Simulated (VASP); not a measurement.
**VASP 6.6.1 run: Be₂C**

INCAR

```
EDIFF = 0.001
ENCUT = 520
ISIF = 2
PREC = Accurate
NELM = 52
LREAL = .FALSE.
METAGGA = R2SCAN
NSW = 0
ISMEAR = 0
LCHARG = .FALSE.
SIGMA = 0.01
ALGO = Normal
IBRION = -1
LWAVE = .FALSE.
LASPH = .TRUE.
NBANDS = 5
```

KPOINTS

```
KPOINTS created by Atomic Simulation Environment
0
Monkhorst-Pack
10 10 10
0 0 0
```

POSCAR

```
C  Be
 1.0000000000000000
     0.0000000000000000    2.1604856385000000    2.1604856385000000
     2.0956710692999998    0.0000000000000000    2.1604856385000000
     2.0956710692999998    2.1604856385000000    0.0000000000000000
 C   Be
   1   2
Cartesian
  0.0000000000000000  0.0000000000000000  0.0000000000000000
  1.0478355346499999  1.0802428192500000  1.0802428192500000
  3.1435066039499997  3.2407284577500000  3.2407284577500000
```

The recommended PBE PAW datasets give the neutral cell 8 valence electrons.

Command

```
mpirun -np 1 vasp_std
```

Predict the outcome of this run.

It converged. Results: gap between bands v and c on the k mesh 1.42 eV; least direct gap on the k mesh 4.52 eV; pressure 7.7 GPa. Band v is the last that the valence electrons fill when counted band by band, and c is the next.

OSZICAR

```
N       E                     dE             d eps       ncg     rms          rms(c)
DAV:   1     0.171914007492E+02    0.17191E+02   -0.40971E+03  2750   0.152E+03
DAV:   2    -0.205099057704E+02   -0.37701E+02   -0.36290E+02  4320   0.218E+02
DAV:   3    -0.216107650874E+02   -0.11009E+01   -0.10629E+01  3525   0.428E+01
DAV:   4    -0.216268590649E+02   -0.16094E-01   -0.16094E-01  4500   0.476E+00
DAV:   5    -0.216269343809E+02   -0.75316E-04   -0.75316E-04  3725   0.176E-01    0.527E+00
DAV:   6    -0.193579403138E+02    0.22690E+01   -0.32681E+00  2795   0.181E+01    0.268E+00
DAV:   7    -0.194014319071E+02   -0.43492E-01   -0.27874E-01  4230   0.636E+00    0.144E+00
DAV:   8    -0.194309734414E+02   -0.29542E-01   -0.31102E-02  2955   0.321E+00    0.106E-01
DAV:   9    -0.194311278749E+02   -0.15443E-03   -0.78621E-04  3045   0.446E-01
   1 F= -.19431128E+02 E0= -.19431128E+02  d E =-.313084E-36
```

These settings aren't sound, so the numbers aren't properties of the crystal. The shifted mesh misses Γ, so a band edge there is missed.

On sound settings r²SCAN gives a gap of 1.07 eV on its mesh and a pressure of 7.7 GPa for the intended cell.

The VASP run behind this (3 atoms in its input) took 34 s on one MPI rank of Intel Xeon Platinum 8488C. The host was shared, so the time is rough.
